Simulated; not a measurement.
## Ga₂Se₃: ⁷¹Ga NMR of the central transition

Cell: an entry of the Crystallography Open Database (COD) whose atoms were relaxed with PBE, the cell held.

Space group Cc (No. 9); a = 6.6600, b = 11.6500, c = 6.6600 Å, β = 108.12°.

```csv
site,Wyckoff,site symmetry,x,y,z
Ga1,4a,1,0.5298,0.2524,0.0048
Ga3,4a,1,0.4996,0.9144,0.0017
Se5,4a,1,0.6396,0.7362,0.8940
Se7,4a,1,0.6722,0.0783,0.8880
Se9,4a,1,0.1290,0.9199,0.8591
```

One atom of each set is listed; the run and its k-mesh use a cell of 10 atoms with edges of 6.71, 6.71, 6.66 Å.

All values are calculated (DFT, PBEsol, plane waves and PAW, scalar-relativistic, 420 eV cutoff, Γ-centred 8×8×7 k-points, Fermi–Dirac smearing 0.02 eV), not measured.

⁷¹Ga has I = 3/2 and Q = 107.0 mb (Pyykkö 2018); at 23.5 T its Larmor frequency is ν₀ = 306.0 MHz. Only the quadrupole interaction is simulated: positions count from each site's isotropic chemical shift, and J coupling is left out, as are shift anisotropy and dipolar coupling, which fast spinning averages.

(1) Give C_Q, η, the quadrupolar product P_Q = |C_Q|(1 + η²/3)^½, the second-order isotropic shift and the breadth of the pattern (fast magic-angle spinning) for each Ga site.

Results:

(1) 

```tsv
site	first shell	C_Q (MHz)	η	P_Q (MHz)	δ_QIS (ppm)	breadth (kHz)
Ga1	4 Se at 2.36–2.48 Å	-11.4	0.36	11.7	-36.3	25.6
Ga3	4 Se at 2.35–2.47 Å	-13.0	0.18	13.1	-45.8	31.5
```

δ_QIS = −(ν_Q²/30ν₀²)[I(I+1) − 3/4](1 + η²/3) × 10⁶ ppm with ν_Q = 3|C_Q|/[2I(2I−1)]; it falls as 1/B₀² in ppm, and the breadth as 1/B₀ in kHz.

The broadest static pattern spans 84 kHz. The table holds for spinning faster than that; slower spinning leaves sidebands.

At Ga1 and Ga3 V_zz points along its shortest bond, to Se (within 4°) in each case.

Hardware: 4 threads of AMD EPYC 9R14 (Zen 4) (x86_64; 16 cores open to the job, memory cap 8.0 GiB, no GPU), a shared host with a load of 0.3 a core. Wall time 50 s, CPU time 3.3 min, peak memory 2 GiB.
